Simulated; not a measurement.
# ZrN (rocksalt): a single-point run

Aim: a sound single-point run of ZrN (rocksalt). The structure is shown as the input types it.

Program: an electronic-structure code. Level of theory: DFT PBEsol, scalar-relativistic, plane waves, PAW. These are calculated values, not measurements.

3 further runs of the same task are left out: 2 that didn't finish, 1 set aside as unsound or not needed.

### 1 Starting point

The structure is cubic, space group Fm-3m (No. 225). The conventional cell has a = 4.552 Å, b = 4.552 Å, c = 4.552 Å, α = 90.00°, β = 90.00°, γ = 90.00°. Zr (site symmetry m-3m) is surrounded by 6 N at 2.28 Å. Around N (site symmetry m-3m) lie 6 Zr at 2.28 Å.

Coordinates:

```
CELL_PARAMETERS angstrom
0.00000 2.27582 2.27582
2.27582 0.00000 2.27582
2.27582 2.27582 0.00000
ATOMIC_POSITIONS crystal
Zr 0.50000 0.50000 0.50000
N 0.00000 0.00000 0.00000
```

### 2 The calculation

Contents of input.yaml:

```yaml
crystal:
  lattice:
    - [0.0, 2.2758239707, 2.2758239707]
    - [2.2758239707, 0.0, 2.2758239707]
    - [2.2758239707, 2.2758239707, 0.0]
  atoms:
    - { symbol: Zr, position: [0.5, 0.5, 0.5] }
    - { symbol: "N", position: [0.0, 0.0, 0.0] }
basis:
  ecutwfc: 420
  ecutrho_ratio: 4
kpoints:
  mp_grid: { grid: [12, 12, 12] }
hamiltonian:
  xc: pbesol
scf:
  occupations: { method: methfessel_paxton, width: 5.0 }
  max_iter: 60
output:
  forces: true
  stress: true
```

Started as:

```
dft run input.yaml --threads 4 --pin off --max-ram 4096MiB --backend cpu --events-out ev --progress --plain --runs-dir out
```

**Question.** How will this run end, and is anything wrong with its input?

The program finished normally. Convergence says nothing about whether the input makes sense.

In the input, scf.occupations.method is methfessel_paxton; scf.occupations.width is 5.0. The width is far wider than usual, so occupations near the Fermi level are blurred and the entropy term grows.

The test: set scf.occupations.method to gaussian and scf.occupations.width to 0.05.

Of two timed runs behind this (inputs of 2 atoms), the shorter took 1 s of wall time and the longer 1.2 s, on 4 threads (processor not recorded). For example: PBEsol single point, 1 s. The program was a development build.
